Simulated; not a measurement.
# Two states of Fe₃CoCu₄S₈

```xyz
16
Lattice="5.2429 0.0250 -0.0478 -0.0221 5.4121 5.2173 -0.0721 -5.3096 5.1132" Properties=species:S:1:pos:R:3 pbc="T T T"
Cu   -0.0455   -5.1966    5.1543
Cu   -0.0190    0.0148    5.1779
Cu    2.5982    2.6973    5.1404
Cu    2.5250   -2.5408    5.0679
Fe    2.6423    0.0553    2.5585
Co    2.6491    0.1823    7.7391
Fe    5.1336   -2.5884    7.6528
Fe    5.1304    2.7500    7.6334
S     1.2164    1.4862    6.0609
S     1.2396   -3.9521    6.0505
S     1.3186    4.1328    4.2713
S     1.2671   -1.2434    4.0716
S     3.8825    4.1086    6.2539
S     3.9009   -1.1866    6.0347
S     3.9491    1.3986    4.1302
S     3.8406   -3.9232    4.1033
```

Single point with PBE, with U_eff = 2.41 eV on Co d, U_eff = 1.67 eV on Fe d (all-electron-ortho-atomic projectors). Cutoff 420 eV, PAW datasets, 4×3×3 (shifted by 0, 0.5, 0.5 steps) k mesh, fermi-dirac filling (width 0.1 eV).

State A: Fe5 down, Co6 down, Fe7 up, Fe8 up (collinear spin). State B: Fe5 down, Co6 down, Fe7 down, Fe8 up (collinear spin).

Compare the two self-consistent states.

State A is lower by 3.2 meV an atom at zero smearing. So small a gap isn't resolved on this mesh where a state is a metal.

```
state  free energy (meV/atom)  largest moment in a small sphere (μB)  net moment (μB/cell)  gap on mesh (eV)  pressure (GPa)  largest force (eV/Å)
    A                     0.0                                   3.47                  1.68             metal             6.0                  4.54
    B                     3.1                                   3.42                  5.45             metal             6.3                  4.34
```

Origin: a cell with a point defect, so it need not be a known compound. Caveats: another magnetic order, which this cell may not hold, can open a gap; the k mesh is coarse if the cell is a metal; atoms or cell far from equilibrium.

Run times: of two timed runs behind this (inputs of 16 atoms), the shorter took 5.4 min of wall time and the longer 5.9 min, on 2 threads (processor not recorded). Launch command: `dft run input.yaml --threads 2 --pin off --max-ram 5120MiB --backend cpu --events-out ev --progress --plain --runs-dir out`. The program was a development build.
